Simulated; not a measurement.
The calculation used DFT PBE, scalar-relativistic, plane waves, PAW. All cells share a 420 eV cutoff and Γ-centred k meshes spaced about 0.3 Å⁻¹ or finer (0.25 for metals, 2π included). No spin polarisation in the final relaxations.

These are static total energies at zero pressure. All come from trial cells, and lower structures may exist.

Question: Order these relaxed structures of Ga2SnO by energy, lowest first, with the energy over the lowest of them.
A.

```xyz
4
Lattice="3.1230 0.0000 0.0000 0.0000 4.7007 0.0000 0.0000 0.0000 5.3879" Properties=species:S:1:pos:R:3 pbc="T T T"
Ga    0.0000    2.3503    4.5786
Ga    0.0000    0.0000    0.1706
Sn    1.5615    0.0000    2.7043
O     1.5615    2.3503    3.3223
```

B.

```xyz
8
Lattice="3.8727 0.0000 0.0000 0.0000 3.8727 0.0000 0.0000 0.0000 10.3933" Properties=species:S:1:pos:R:3 pbc="T T T"
Ga    1.9364    0.0000    5.9877
Ga    0.0000    1.9364    4.4056
Ga    0.0000    1.9364    9.2527
Ga    1.9364    0.0000    1.1406
Sn    1.9364    0.0000    8.6731
Sn    0.0000    1.9364    1.7202
O     1.9364    1.9364    5.1966
O     0.0000    0.0000    5.1966
```

C.

```xyz
4
Lattice="3.0864 0.0000 0.0000 0.0000 3.0864 0.0000 0.0000 0.0000 8.2123" Properties=species:S:1:pos:R:3 pbc="T T T"
Ga    1.5432    0.0000    5.4851
Ga    0.0000    1.5432    2.7272
Sn    0.0000    0.0000    0.0000
O     1.5432    1.5432    4.1062
```

D.

```xyz
8
Lattice="-3.6900 3.6900 2.9062 3.6900 -3.6900 2.9062 3.6900 3.6900 -2.9062" Properties=species:S:1:pos:R:3 pbc="T T T"
Ga   -1.0597    2.6303    2.9062
Ga    4.7497    1.0597    0.0000
Ga    2.6303    1.0597    2.9062
Ga    1.0597    2.6303    0.0000
Sn    0.0000    0.0000    2.9062
Sn    0.0000    0.0000    0.0000
O     0.0000    3.6900    1.4531
O     3.6900    0.0000    1.4531
```

Answer: D (0 meV/atom), B (24 meV/atom), C (90 meV/atom), A (108 meV/atom). Forms: D I4/mcm; B P4/nmm; C P-4m2; A Pmm2. Counting Ga or Sn atoms around O (for each partner element, those within 1.25 times its shortest distance or 1.15 times the sum of covalent radii, where it is the nearest in units of that sum or under 1.3): D has O 4; B has O 4; C has O 4; A has O 4.

With atoms moved at random, I4/mcm came back. Without a clear test, and held by symmetry: P4/nmm, P-4m2 and Pmm2.

Some candidate types were left out of the draw beforehand, so a known form may be missing.

Run times: 8 of the runs behind this (PBE cell relaxation; inputs of 4 to 8 atoms) took 10 s to 4.7 min of wall time each (median 82 s), on one thread of Intel Xeon 6975P-C (Granite Rapids). Launch command: `dft run input.yaml --threads 1 --pin off --max-ram 2560MiB --backend cpu --events-out ev --progress --plain --runs-dir out`. The hosts were shared, so the times are rough. The program was a development build.
